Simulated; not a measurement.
**Relaxing TiRe₃**

Theory: DFT PBE, scalar-relativistic, plane waves, PAW. Cutoff 420 eV, Γ-centred k mesh, Gaussian smearing, no spin polarisation in the final step.

The start puts TiRe₃ on the A15 structure type (Pm-3n, No. 223), with Ti in place of Si, Re in place of Cr, at a guessed volume.

```yaml
crystal:
  lattice:
    - [4.92415, 0.00000, 0.00000]
    - [0.00000, 4.92415, 0.00000]
    - [0.00000, 0.00000, 4.92415]
  atoms:
    - { symbol: Ti, position: [0.00000, 0.00000, 0.00000] }
    - { symbol: Ti, position: [0.50000, 0.50000, 0.50000] }
    - { symbol: Re, position: [0.00000, 0.50000, 0.25000] }
    - { symbol: Re, position: [0.00000, 0.50000, 0.75000] }
    - { symbol: Re, position: [0.25000, 0.00000, 0.50000] }
    - { symbol: Re, position: [0.75000, 0.00000, 0.50000] }
    - { symbol: Re, position: [0.50000, 0.75000, 0.00000] }
    - { symbol: Re, position: [0.50000, 0.25000, 0.00000] }
```

Cell and atoms relax at zero pressure; the relaxation can't lower the symmetry of the start. After a coarse first stage the cell is made exact in the group found at 0.06 Å.

Energies over the elements count from the elements' standard structures at the same level, with no empirical corrections.

What does it relax into?

It keeps Pm-3n (No. 223). The result has the A15 structure. Conventional cell: a = 4.969 Å. Ti has 12 Re at 2.78 Å; Re has 2 Re at 2.48 Å, 4 Ti at 2.78 Å and 8 Re at 3.04 Å.

Space group Pm-3n (No. 223). a = 4.969 Å, b = 4.969 Å, c = 4.969 Å, α = 90.00°, β = 90.00°, γ = 90.00°
```tsv
atom	site	symmetry	x	y	z
Ti	2a	m-3.	0.0000	0.0000	0.0000
Re	6c	-4m.2	0.0000	0.5000	0.2500
```

What are its volume, energy, density and gap?

The volume per atom is 15.33 Å³ and the density is 16.42 g/cm³. The energy over the elements is -0.03 eV/atom. The gap on the 8×8×8 mesh is 0 eV (a metal).

The final run used a 8×8×8 mesh on its 8-atom cell and 0.10 eV smearing. For metals, differences of a few meV/atom aren't resolved. Spin–orbit coupling is left out. Symmetry constrained the relaxation, so the result can be a saddle point.

Cost: 3 runs of about 1.9 core-minutes in all, on Arm Neoverse V2 (shared hosts).